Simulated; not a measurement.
## Ce2O2S-type Gd₂SO₂

Computed with an electronic-structure code (plane waves, PAW, 420 eV cutoff): PBE+U (U_eff = 6 eV on Gd 4f), scalar-relativistic, collinear spin, 6×6×4 k-mesh, Gaussian smearing of 0.05 eV. The datasets are the program's generated set soft_2.

```yaml
crystal:
  lattice:
    - [3.87841, 0.00000, 0.00000]
    - [-1.93920, 3.35880, 0.00000]
    - [0.00000, 0.00000, 6.70887]
  atoms:
    - { symbol: Gd, position: [0.33333, 0.66667, 0.28121] }
    - { symbol: Gd, position: [0.66667, 0.33333, 0.71879] }
    - { symbol: O, position: [0.33333, 0.66667, 0.62945] }
    - { symbol: O, position: [0.66667, 0.33333, 0.37055] }
    - { symbol: S, position: [0.00000, 0.00000, 0.00000] }
```

The start was a prototype's sites filled with these elements; the Crystallography Open Database holds the compound in this structure.

The geometry is fixed. Moments are started on Gd in several ways. Signs follow the order of those atoms.

The starts:
- ferromagnetic
- no spin polarisation
- antiferromagnetic in the cell, signs +-

Which start ends lowest?

Lowest: antiferromagnetic in the cell, signs +-, though «ferromagnetic» lies within 1.0 meV/atom, too near to part.

| start | largest typed moment (μB) | ΔE (meV/atom) | gap on the mesh (eV) | P (GPa) | final spin moments (μB) |
| --- | --- | --- | --- | --- | --- |
| ferromagnetic | 7.55* | 0.0 | 2.70 | 0.0 | Gd 6.86 |
| no spin polarisation | 0.00 | 4008.1 | metal | 0.9 | none |
| antiferromagnetic in the cell, signs +- | 7.00* | -1.0 | 2.98 | 0.0 | Gd 6.87, -6.87 |

A star marks runs that didn't start from the typed moments alone: they went on from the state of an earlier run.

One antiparallel order alone stands against the parallel one, so the ranking is far from complete.

The atoms aren't at rest in: no spin polarisation (forces up to 0.20 eV/Å), so relaxing would lower that row.

The row without spin polarisation prices the pairing of the open shell's electrons, in one of several fillings that the shell can take under U, not a magnetic ordering energy.

Only orders that fit these small cells were tried, so the real crystal's order may be another.

Hund's first rule gives Gd³⁺ with 7 f electrons 7 unpaired spins, a spin moment of 7 μB; the run has 6.87 μB on Gd (atomic spheres) and 7.05 f electrons on orthogonalised orbitals. The moment is close to the ion's, so in this run the shell is localised and nearly fully polarised.

No spin–orbit coupling, a notable omission for heavy elements. Site moments are of spin, integrated over atomic spheres.

Run times: 5 of the runs behind this (inputs of 5 atoms) took 2.9 to 23 s of wall time each (median 6.4 s), on 4 threads of Arm Neoverse V2. For example: PBE+U single point (3 runs), 2.9 to 6.4 s each; PBE+U fixed-volume relaxation, 13 s. Launch command: `dft run input.yaml --threads 4 --pin off --max-ram 8192MiB --backend cpu --events-out ev --progress --plain --runs-dir out`. The times give a sense of scale, and aren't a controlled comparison. The hosts were shared with other jobs. The program was a development build.
